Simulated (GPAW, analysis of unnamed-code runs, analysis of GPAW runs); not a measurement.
# Reproducing a measured charge-transition level: Cd vacancy in CdTe (GPAW), part 3 of 4

Subject: Cd vacancy in CdTe. Wanted: its charge-transition level, in one set-up (PBE, plane waves 500 eV, 32-site cell, PBE lattice, k: the single point 1/4 1/4 1/4 then 2x2x2 shifted, dielectric constants 7.1 and 10.2 (handbook)). The model is a cell of 32 host atoms with 1 Cd taken out. The level is the Fermi energy at which two charge states have equal formation energy, after a correction for the images of the charge. A local or semilocal functional is the cheapest first rung.

GPAW 26.7.0; PBE, plane waves 500 eV, 32-site cell, PBE lattice, k: the single point 1/4 1/4 1/4 then 2x2x2 shifted, dielectric constants 7.1 and 10.2 (handbook).

So far: Set-up; Relaxation, charge −1; Single point, charge −1.

## (4) Relaxation, charge −2

Level of this step: GPAW plane-wave PAW DFT, PBE; relaxation of all atoms of a defect supercell (GPAW).

File run.py:

```python
import numpy as np
from ase.io import read, write
from ase.parallel import parprint, world
from gpaw import GPAW, PW
from ase.optimize import BFGS

atoms = read('POSCAR')
calc = GPAW(mode=PW(500),
            xc='PBE',
            kpts=[[0.25, 0.25, 0.25]],
            charge=-2,
            occupations={'name': 'fermi-dirac', 'width': 0.01},
            nbands=147,
            convergence={'density': 1e-05, 'forces': 0.001},
            maxiter=150,
            symmetry='off',
            txt='gpaw.txt')
atoms.calc = calc
opt = BFGS(atoms, trajectory='relax.traj', logfile='-')
done = opt.run(fmax=0.02, steps=80)
parprint('Converged:', done)
energy = atoms.get_potential_energy()
forces = atoms.get_forces()
parprint(f'Energy: {energy:.6f} eV, largest force {np.linalg.norm(forces, axis=1).max():.4f} eV/A')
calc.write('gs.gpw')
write('final.xyz', atoms)
for s in range(calc.get_number_of_spins()):
    parprint('Levels (eV), spin', s, calc.get_eigenvalues(kpt=0, spin=s)[-16:].round(3))
```

File POSCAR:

```
Cd Te
 1.0000000000000000
    -6.5990413770391516    6.5990413770391507   -6.5990413770391507
     6.5990413770391507    6.5990413770391507    6.5990413770391507
     6.5990413770391507   -6.5990413770391516   -6.5990413770391516
 Cd  Te 
  15  16
Direct
 -0.0084239671632809  0.0006163651934142 -0.0055203411807997
  0.0024077060857631  0.2501027022902685  0.7423749748730499
  0.0025354633235802  0.5024054290213691  0.4932143616885801
  0.0079171239943666  0.7513298050204029  0.2477329865473636
[... 1 atom line left out ...]
  0.2401408200154226  0.2484200233324288  0.4975171727332056
[... 1 atom line left out ...]
  0.4959079415695953 -0.0085929886096433  0.4905484732683081
  0.5042766136215164  0.2577252093018045  0.2479502544739940
  0.4931133342243792  0.5008462568877721  0.0033317640150269
[... 2 atom lines left out ...]
  0.7523475145275642  0.2599427192418555  0.0062228479858850
[... 1 atom line left out ...]
  0.7491969809351148  0.7465126081811921  0.5067948584618640
[... 2 atom lines left out ...]
  0.0069299283149937  0.5070053400097813  0.2604232841194580
[... 2 atom lines left out ...]
  0.2597586472742050  0.2582728698821327  0.2543309262344051
  0.2546237668798625  0.4940344713948145  0.0007315250016151
[... 4 atom lines left out ...]
  0.4963203187931546  0.7491327170689870  0.4903187124026010
[... 3 atom lines left out ...]
  0.7498500124759021  0.7442019249622150  0.2549032171249951
```

The run is started by

```
$ OMP_NUM_THREADS=1 mpirun -n 4 gpaw python run.py > stdout
```

What it wrote:

```text
__  _  _
 | _ |_)|_||  |
 |__||  | ||/\| - 26.7.0

Input parameters:
  mode=PW(ecut=500.0),
  charge=-2,
  convergence={'density': 1e-05, 'forces': 0.001},
  kpts=KPoints(kpts=array([[0.25, 0.25, 0.25]])),
  maxiter=150,
  nbands=147,
  occupations=Occupations(name='fermi-dirac', width=0.01),
  symmetry=Symmetry(point_group=False, time_reversal=False),
  xc=XC(name='PBE')

Diagonalizing LCAO Hamiltonian
Converting LCAO to pw mode

                                     Te

                                  Cd

                                        Cd
                             Te
                          Cd
                               Te  Te
                                     Te
                     TCd              Cd
                  Cd              Cd
                        Cd Te              Te
                                        Cd
             Te              TCd Te
                   Te
                                   TCd
                Cd       Te     Cd

                      Cd       Te
                           Te
                            Cd

Atoms  # Å, Bohr magnetons
|    | symbol |         x |         y |         z |    initial magnetic moments |
|----|--------|-----------|-----------|-----------|-----------------------------|
|  0 |     Cd |  0.023229 | -0.015094 |  0.096086 | ( 0.0000,  0.0000,  0.0000) |
|  1 |     Cd |  6.533513 | -3.232637 | -3.264414 | ( 0.0000,  0.0000,  0.0000) |
|  2 |     Cd |  6.553405 |  0.077384 |  0.043921 | ( 0.0000,  0.0000,  0.0000) |
|  3 |     Cd |  6.540611 |  3.375502 |  3.271011 | ( 0.0000,  0.0000,  0.0000) |
|  4 |     Cd |  3.380731 | -3.357865 | -6.598187 | ( 0.0000,  0.0000,  0.0000) |
|  5 |     Cd |  3.337771 | -0.059103 | -3.228502 | ( 0.0000,  0.0000,  0.0000) |
|  6 |     Cd |  3.392416 |  6.631126 |  3.281051 | ( 0.0000,  0.0000,  0.0000) |
|  7 |     Cd | -0.092073 | -0.021338 | -6.566372 | ( 0.0000,  0.0000,  0.0000) |
|  8 |     Cd |  0.009231 |  3.392248 | -3.263237 | ( 0.0000,  0.0000,  0.0000) |
|  9 |     Cd |  0.073016 |  6.537194 |  0.029043 | ( 0.0000,  0.0000,  0.0000) |
| 10 |     Cd |  6.687810 |  3.338155 | -3.274471 | ( 0.0000,  0.0000,  0.0000) |
| 11 |     Cd | -3.206115 |  3.266458 | -6.585540 | ( 0.0000,  0.0000,  0.0000) |
| 12 |     Cd | -3.208335 |  6.639080 | -3.290464 | ( 0.0000,  0.0000,  0.0000) |
| 13 |     Cd |  3.285964 |  3.200460 | -6.597267 | ( 0.0000,  0.0000,  0.0000) |
| 14 |     Cd |  3.326646 |  6.525889 | -3.362075 | ( 0.0000,  0.0000,  0.0000) |
| 15 |     Te |  4.925405 | -4.865997 | -4.899345 | ( 0.0000,  0.0000,  0.0000) |
| 16 |     Te |  4.916181 | -1.609703 | -1.735199 | ( 0.0000,  0.0000,  0.0000) |
| 17 |     Te |  5.018562 |  1.672936 |  1.581474 | ( 0.0000,  0.0000,  0.0000) |
| 18 |     Te |  4.997089 |  5.036668 |  4.958107 | ( 0.0000,  0.0000,  0.0000) |
| 19 |     Te |  1.664601 | -1.556377 | -4.916733 | ( 0.0000,  0.0000,  0.0000) |
| 20 |     Te |  1.668536 |  1.740171 | -1.688145 | ( 0.0000,  0.0000,  0.0000) |
| 21 |     Te |  1.584709 |  4.935599 |  1.575054 | ( 0.0000,  0.0000,  0.0000) |
| 22 |     Te |  8.165845 |  1.595909 | -1.664536 | ( 0.0000,  0.0000,  0.0000) |
| 23 |     Te | -1.662451 |  1.704575 | -4.866611 | ( 0.0000,  0.0000,  0.0000) |
| 24 |     Te | -1.595445 |  4.919393 | -1.728224 | ( 0.0000,  0.0000,  0.0000) |
| 25 |     Te |  5.041388 |  1.626080 | -4.980192 | ( 0.0000,  0.0000,  0.0000) |
| 26 |     Te |  4.903953 |  4.983163 | -1.567314 | ( 0.0000,  0.0000,  0.0000) |
| 27 |     Te | -4.991582 |  5.035540 | -4.921532 | ( 0.0000,  0.0000,  0.0000) |
| 28 |     Te |  1.566481 |  1.660961 | -8.194589 | ( 0.0000,  0.0000,  0.0000) |
| 29 |     Te |  1.610304 |  4.962739 | -4.858385 | ( 0.0000,  0.0000,  0.0000) |
| 30 |     Te |  1.644845 |  8.177194 | -1.719389 | ( 0.0000,  0.0000,  0.0000) |

Unit cell  # Å
| periodic |         x |         y |         z |   lengths |     angles |
|----------|-----------|-----------|-----------|-----------|------------|
|      yes | -6.599041 |  6.599041 | -6.599041 | 11.429875 | 109.471221 |
|      yes |  6.599041 |  6.599041 |  6.599041 | 11.429875 | 109.471221 |
|      yes |  6.599041 | -6.599041 | -6.599041 | 11.429875 | 109.471221 |

Number of symmetries: 1
Symmetry operations  # r_c * U_cc + t_c -> r_c
|   | kind |            matrix            |
|---|------|------------------------------|
| 0 |  E   |  1, 0, 0,  0, 1, 0,  0, 0, 1 |

BZ-sampling:
  Number of BZ points: 1
  Number of IBZ points: 1

K-points  # in reciprocal-cell coordinates
|   |                                coordinates |     weight |
|---|--------------------------------------------|------------|
| 0 | (  0.25000000,   0.25000000,   0.25000000) | 1.00000000 |

Plane wave coefficients: 29240
Cutoff: 500.0 eV

Spin-components: 1 (collinear spins)
Bands:           147
Projectors:      170
Spin-degeneracy: 2
Datatype:        complex128

Density:
  Valence electrons: 276.0
  Components: 1
  Grid points: [60 60 60]
  Charge: -2.0  # |e|

Potential:
  Grid points: [60 60 60]

species:
  Cd:
    name:    Cadmium
    Z:       48.0
    valence: 12
    core:    36
    charge:  0.0  # [|e|]
    compensation charges:
      type: gauss
      rc: 0.38  # [Å]
      lmax: 2
    cutoffs:
      filter: 2.12  # [Å]
      core: 2.62  # [Å]
    projectors
    | kind |    occ | energy [eV] | rcut [Å] |
    |------|--------|-------------|----------|
    |   5s |  2.000 |      -5.655 |    1.191 |
    |   5p |  0.000 |      -1.186 |    1.228 |
    |   4d | 10.000 |     -11.739 |    1.164 |
    |    s |        |      21.556 |    1.191 |
    |    p |        |      26.026 |    1.228 |
    |    d |        |      15.473 |    1.164 |

    Using partial waves for Cd as LCAO basis

  Te:
    name:    Tellurium
    Z:       52.0
    valence: 6
    core:    46
    charge:  0.0  # [|e|]
    compensation charges:
      type: gauss
      rc: 0.36  # [Å]
      lmax: 2
    cutoffs:
      filter: 2.09  # [Å]
      core: 3.17  # [Å]
    projectors
    | kind |    occ | energy [eV] | rcut [Å] |
    |------|--------|-------------|----------|
    |   5s |  2.000 |     -15.089 |    1.180 |
    |   5p |  4.000 |      -5.955 |    1.196 |
    |    s |        |      12.123 |    1.180 |
    |    p |        |      21.256 |    1.196 |
    |    d |        |       0.000 |    1.238 |

    Using partial waves for Te as LCAO basis

Reference energy: -5239247.709988  # eV

eigensolver:
  PPCG
  Converge bands: occupied
  niter=2

density mixing:
  MSR1-Mixer
  Pratt-step length: 0.05
  Maximum mixing coefficient: 0.75
  Old densities: 10
[...]
Te Te
                            Cd

Atoms  # Å, Bohr magnetons
|    | symbol |         x |         y |         z |    initial magnetic moments |
|----|--------|-----------|-----------|-----------|-----------------------------|
[...]
Unit cell  # Å
| periodic |         x |         y |         z |   lengths |     angles |
|----------|-----------|-----------|-----------|-----------|------------|
|      yes | -6.599041 |  6.599041 | -6.599041 | 11.429875 | 109.471221 |
|      yes |  6.599041 |  6.599041 |  6.599041 | 11.429875 | 109.471221 |
|      yes |  6.599041 | -6.599041 | -6.599041 | 11.429875 | 109.471221 |

convergence criteria:
- Maximum integral of absolute [dens]ity change: 1e-05 electrons / valence electron
- Maximum change in the atomic [forces] across last 2 cycles: 0.001 eV/Ang OR
Maximum error relative to the maximum force is below inf
- Maximum [total energy] change in last 3 cyles: 0.0005 eV / valence electron
- Maximum integral of absolute [eigenst]ate change: 4e-08 eV^2 / valence electron
maximum number of iterations: 150

SCF iterations
|iter     | |      energy | eigst |  dens |force |
|---------|-|-------------|-------|-------|------|
|iter:   1| |  -71.056017c| -5.19 |       |      |
|iter:   2| |  -71.056013c| -6.81 | -4.03 |      |
|iter:   3| |  -71.055997c| -6.71 | -4.09 |      |
|iter:   4| |  -71.055995c| -7.16 | -4.43 |      |
|iter:   5| |  -71.055995c| -7.88c| -4.78 |      |
|iter:   6| |  -71.055995c| -8.00c| -5.11c|-2.14 |
|iter:   7| |  -71.055995c| -8.47c| -5.66c|-3.53c|

Converged in 7 steps
Energy contributions relative to reference atoms: (reference = -5239247.709988)

Energy contributions:
  Kinetic:         306.803365
  Coulomb:        -267.722708
  Zero:              4.217546
  External:          0.000000
  Xc:             -114.354199
  Entropy:          -0.000000
  Spinorbit:         0.000000
  ----------------------------
  Free energy:     -71.055995
  Extrapolated:    -71.055995

dipole moment: (-47.924466, -45.477121, 168.304241)  # |e|*Ang

Fermi level: 3.821
Eigenvalues  # (at kpt = [0.250, 0.250, 0.250])
| band index |      eig [eV] | occ [0-2] |
|------------|---------------|-----------|
[...]
|        ... |               |           |
[...]
Gap: 2.026 eV
Transition (v -> c):
  (s=0, k=0, n=138, [0.25, 0.25, 0.25]) -> (s=0, k=0, n=139, [0.25, 0.25, 0.25])
No difference between direct/indirect transitions

Forces  # eV/Ang
|        x |        y |        z |
|----------|----------|----------|
[...]
Te
                                  Cd

                                         Cd
                              Te
                           Cd
                                Te Te

                      Te             Te
                   Cd  Cd          Cd Cd
                            Te              Te
                         Cd              Cd
              Te              Te Te
                              Cd
                   Te               Te
                Cd               Cd  Cd
                         Te
                      Cd
                            Te Te
                            Cd

Atoms  # Å, Bohr magnetons
|    | symbol |         x |         y |         z |    initial magnetic moments |
|----|--------|-----------|-----------|-----------|-----------------------------|
[...]
|  7 |     Cd | -0.064983 | -0.043668 | -6.699968 | ( 0.0000,  0.0000,  0.0000) |
|  8 |     Cd |  0.060786 |  3.204677 | -3.237399 | ( 0.0000,  0.0000,  0.0000) |
|  9 |     Cd |  0.071460 |  6.547856 |  0.118390 | ( 0.0000,  0.0000,  0.0000) |
| 10 |     Cd |  6.558625 |  3.434029 | -3.236148 | ( 0.0000,  0.0000,  0.0000) |
| 11 |     Cd | -3.299098 |  3.304451 | -6.593337 | ( 0.0000,  0.0000,  0.0000) |
| 12 |     Cd | -3.175824 |  6.679391 | -3.343076 | ( 0.0000,  0.0000,  0.0000) |
| 13 |     Cd |  3.307414 |  3.298176 | -6.593453 | ( 0.0000,  0.0000,  0.0000) |
| 14 |     Cd |  3.422740 |  6.548787 | -3.248497 | ( 0.0000,  0.0000,  0.0000) |
[...]
| 23 |     Te | -1.651996 |  1.637523 | -4.939652 | ( 0.0000,  0.0000,  0.0000) |
| 24 |     Te | -1.617417 |  4.960241 | -1.637467 | ( 0.0000,  0.0000,  0.0000) |
| 25 |     Te |  4.964261 |  1.664678 | -4.916030 | ( 0.0000,  0.0000,  0.0000) |
| 26 |     Te |  4.826933 |  4.833935 | -1.521669 | ( 0.0000,  0.0000,  0.0000) |
| 27 |     Te | -4.930303 |  4.993637 | -4.946160 | ( 0.0000,  0.0000,  0.0000) |
| 28 |     Te |  1.649232 |  1.663891 | -8.266571 | ( 0.0000,  0.0000,  0.0000) |
| 29 |     Te |  1.660597 |  4.952777 | -4.922880 | ( 0.0000,  0.0000,  0.0000) |
| 30 |     Te |  1.663186 |  8.229958 | -1.645429 | ( 0.0000,  0.0000,  0.0000) |

Unit cell  # Å
| periodic |         x |         y |         z |   lengths |     angles |
|----------|-----------|-----------|-----------|-----------|------------|
|      yes | -6.599041 |  6.599041 | -6.599041 | 11.429875 | 109.471221 |
|      yes |  6.599041 |  6.599041 |  6.599041 | 11.429875 | 109.471221 |
|      yes |  6.599041 | -6.599041 | -6.599041 | 11.429875 | 109.471221 |

convergence criteria:
- Maximum integral of absolute [dens]ity change: 1e-05 electrons / valence electron
- Maximum change in the atomic [forces] across last 2 cycles: 0.001 eV/Ang OR
Maximum error relative to the maximum force is below inf
- Maximum [total energy] change in last 3 cyles: 0.0005 eV / valence electron
- Maximum integral of absolute [eigenst]ate change: 4e-08 eV^2 / valence electron
maximum number of iterations: 150

SCF iterations
|iter     | |      energy | eigst |  dens |force |
|---------|-|-------------|-------|-------|------|
|iter:   1| |  -71.056124c| -5.10 |       |      |
|iter:   2| |  -71.056120c| -6.74 | -4.01 |      |
|iter:   3| |  -71.056105c| -6.64 | -4.08 |      |
|iter:   4| |  -71.056104c| -7.35 | -4.47 |      |
|iter:   5| |  -71.056104c| -7.97c| -4.81 |      |
|iter:   6| |  -71.056104c| -8.05c| -5.20c|-2.19 |
|iter:   7| |  -71.056104c| -8.58c| -5.70c|-3.74c|

Converged in 7 steps
Energy contributions relative to reference atoms: (reference = -5239247.709988)

Energy contributions:
  Kinetic:         306.848950
  Coulomb:        -267.761061
  Zero:              4.217544
  External:          0.000000
  Xc:             -114.361538
  Entropy:          -0.000000
  Spinorbit:         0.000000
  ----------------------------
  Free energy:     -71.056104
  Extrapolated:    -71.056104

dipole moment: (-47.889355, -45.489338, 168.390729)  # |e|*Ang

Fermi level: 3.821
Eigenvalues  # (at kpt = [0.250, 0.250, 0.250])
| band index |      eig [eV] | occ [0-2] |
|------------|---------------|-----------|
[...]
|        ... |               |           |
[...]
|        139 |         4.866 |     0.000 |
|        140 |         4.867 |     0.000 |
|        141 |         4.869 |     0.000 |
|        142 |         5.114 |     0.000 |
|        143 |         5.712 |     0.000 |
|        144 |         5.720 |     0.000 |
|        145 |         5.827 |     0.000 |
|        146 |         5.830 |     0.000 |

Gap: 2.026 eV
Transition (v -> c):
  (s=0, k=0, n=138, [0.25, 0.25, 0.25]) -> (s=0, k=0, n=139, [0.25, 0.25, 0.25])
No difference between direct/indirect transitions

Forces  # eV/Ang
|        x |        y |        z |
|----------|----------|----------|
[...]
| -0.00017 | -0.00085 | -0.00396 |  # Te  23
| -0.00513 |  0.00108 | -0.00599 |  # Te  24
| -0.00305 |  0.00327 | -0.00468 |  # Te  25
|  0.00789 |  0.00331 | -0.00288 |  # Te  26
| -0.01337 |  0.00141 |  0.00701 |  # Te  27
|  0.00448 |  0.00083 |  0.00772 |  # Te  28
|  0.00037 |  0.00436 |  0.00443 |  # Te  29
| -0.00549 | -0.00002 |  0.00088 |  # Te  30

# Writing to gs.gpw (mode='')
```

Relaxation path (22 of 25):

| step | energy less that of the first step (eV) |
| --- | --- |
| 0 | 0.0000 |
| 1 | -0.2215 |
| 2 | -0.9757 |
| 3 | -1.0049 |
| 5 | -1.0659 |
| 6 | -1.0984 |
| 7 | -1.1172 |
| 8 | -1.1270 |
| 9 | -1.1421 |
| 10 | -1.1629 |
| 11 | -1.1789 |
| 13 | -1.1873 |
| 14 | -1.1886 |
| 15 | -1.1908 |
| 16 | -1.1926 |
| 17 | -1.1935 |
| 18 | -1.1939 |
| 19 | -1.1942 |
| 21 | -1.1950 |
| 22 | -1.1952 |
| 23 | -1.1953 |
| 24 | -1.1954 |

The atoms that moved most (Å):

| atom | dx | dy | dz | length |
| --- | --- | --- | --- | --- |
| Te22 | 0.198 | -0.105 | -0.035 | 0.227 |
| Te18 | -0.184 | 0.123 | -0.044 | 0.226 |
| Cd1 | 0.041 | 0.094 | -0.196 | 0.221 |
| Cd7 | -0.199 | -0.081 | -0.025 | 0.216 |
| Te21 | 0.110 | 0.050 | 0.165 | 0.204 |
| Cd6 | -0.142 | 0.136 | -0.013 | 0.197 |
| Cd9 | 0.052 | -0.188 | 0.026 | 0.196 |
| Te27 | -0.077 | -0.149 | 0.046 | 0.174 |

The relaxed structure:

```xyz
31
Lattice="-6.5990 6.5990 -6.5990 6.5990 6.5990 6.5990 6.5990 -6.5990 -6.5990" Properties=species:S:1:pos:R:3 pbc="T T T"
Cd    0.0645    0.0787   -0.0997
Cd    6.6538   -3.1609   -3.3377
Cd    6.5464    0.0691    0.1280
Cd    6.5560    3.2105    3.2535
Cd    3.3029   -3.2903   -6.5965
Cd    3.1953    0.0767   -3.2418
Cd    3.1934    6.5502    3.2556
Cd   -0.0650   -0.0437   -6.7000
Cd    0.0608    3.2047   -3.2374
Cd    0.0715    6.5479    0.1184
Cd    6.5586    3.4340   -3.2361
Cd   -3.2991    3.3045   -6.5933
Cd   -3.1758    6.6794   -3.3431
Cd    3.3074    3.2982   -6.5935
Cd    3.4227    6.5488   -3.2485
Te    4.9827   -4.9249   -4.9430
Te    4.9438   -1.6047   -1.6308
Te    4.8346    1.7961    1.5378
Te    4.9539    4.9591    4.9410
Te    1.6341   -1.6361   -4.9513
Te    1.7785    1.7899   -1.5234
Te    1.7830    4.8302    1.5403
Te    8.2280    1.6622   -1.6375
Te   -1.6520    1.6375   -4.9397
Te   -1.6174    4.9602   -1.6375
Te    4.9643    1.6647   -4.9160
Te    4.8269    4.8339   -1.5217
Te   -4.9303    4.9936   -4.9462
Te    1.6492    1.6639   -8.2666
Te    1.6606    4.9528   -4.9229
Te    1.6632    8.2300   -1.6454
```

Neighbours of the ideal centre at the end:

| atom | distance (Å) |
| --- | --- |
| Te21 | 2.629 |
| Te18 | 2.642 |
| Te27 | 2.646 |
| Te22 | 2.649 |
| Cd1 | 4.566 |
| Cd6 | 4.572 |
| Cd9 | 4.580 |
| Cd13 | 4.580 |
| Cd10 | 4.581 |
| Cd3 | 4.582 |
| Cd8 | 4.591 |
| Cd11 | 4.595 |
| Cd15 | 4.596 |
| Cd7 | 4.602 |
| Cd2 | 4.603 |
| Cd4 | 4.604 |

From the first step to the last the energy fell by 1.195 eV, and the largest move was 0.23 Å (Te22 and 1 other atom alike). Judged within 0.08 Å, the space group went from P1 to I-43m.

[end of part 3 of 4]

[Logs are printed without paths, hosts, clocks, repeated set-up lines and the standing remarks that a program may print on its own settings, such as how far it seeks lower states.]

[Hosts, paths, dates, database ids (printed as entryN), source tags and the programs' standing remarks are cut or masked in the printed files.]

[For some hosts the program warned that the k-mesh of the response run may be too coarse for force constants and the static dielectric constant; such warnings are not shown here.]
